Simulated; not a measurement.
This MgCd3Se4 structure is the end of a relaxation. The cell was found from a structure generator's guess, not taken from experiment.

Method: DFT PBE, scalar-relativistic, plane waves, PAW. Cutoff 420 eV, Γ-centred mesh, Gaussian smearing, no spin polarisation.

```yaml
crystal:
  lattice:
    - [5.69250, 0.00000, 0.00000]
    - [0.00000, 5.69250, 0.00000]
    - [0.00000, 0.00000, 5.69250]
  atoms:
    - { symbol: Mg, position: [0.00000, 0.00000, 0.00000] }
    - { symbol: Cd, position: [0.50000, 0.00000, 0.50000] }
    - { symbol: Cd, position: [0.50000, 0.50000, 0.00000] }
    - { symbol: Cd, position: [0.00000, 0.50000, 0.50000] }
    - { symbol: Se, position: [0.00000, 0.50000, 0.00000] }
    - { symbol: Se, position: [0.50000, 0.50000, 0.50000] }
    - { symbol: Se, position: [0.00000, 0.00000, 0.50000] }
    - { symbol: Se, position: [0.50000, 0.00000, 0.00000] }
```

Energies over the elements count from the elements' standard structures at the same level, with no fitted energy shifts.

Task: Find its symmetry and describe it.

Result: Pm-3m (No. 221), with Mg and Cd ordered on rock salt sites. Conventional cell: a = 5.693 Å. Mg is surrounded by 6 Se at 2.85 Å; around Cd lie 6 Se at 2.85 Å; Se on a site of symmetry 4/mmm has 2 Mg at 2.85 Å and 4 Cd at 2.85 Å; Se on a site of symmetry m-3m has 6 Cd at 2.85 Å.

Task: How far does it lie from the elements in energy?

Result: −0.66 eV/atom.

Task: Is it a metal?

Result: Yes, bands cross the Fermi level on the 8×8×8 mesh.

The last run used an 8×8×8 mesh for its 8-atom cell and Gaussian smearing of 0.10 eV. The zero gap may come from the functional, which often closes small gaps. The reference form of Se is held partly by dispersion forces, which this level lacks. Symmetry constrained the relaxation, so the result can be a saddle point. Another cell of MgCd3Se4 relaxed alike, in P-43m, lies 125 meV/atom lower, so this cell isn't the stable form at this level.

Wall time of the runs with 8 atoms in the input, where recorded: PBE single point, 8.1 s; PBE cell relaxation (3 runs), 48 s to 1.8 min each. They ran on one thread of Arm Neoverse V2. Launch command: `dft run input.yaml --threads 1 --pin off --max-ram 2560MiB --backend cpu --events-out ev --progress --plain --runs-dir out`. Each time covers all that its run computed. The hosts were shared with other jobs. The program was a development build.
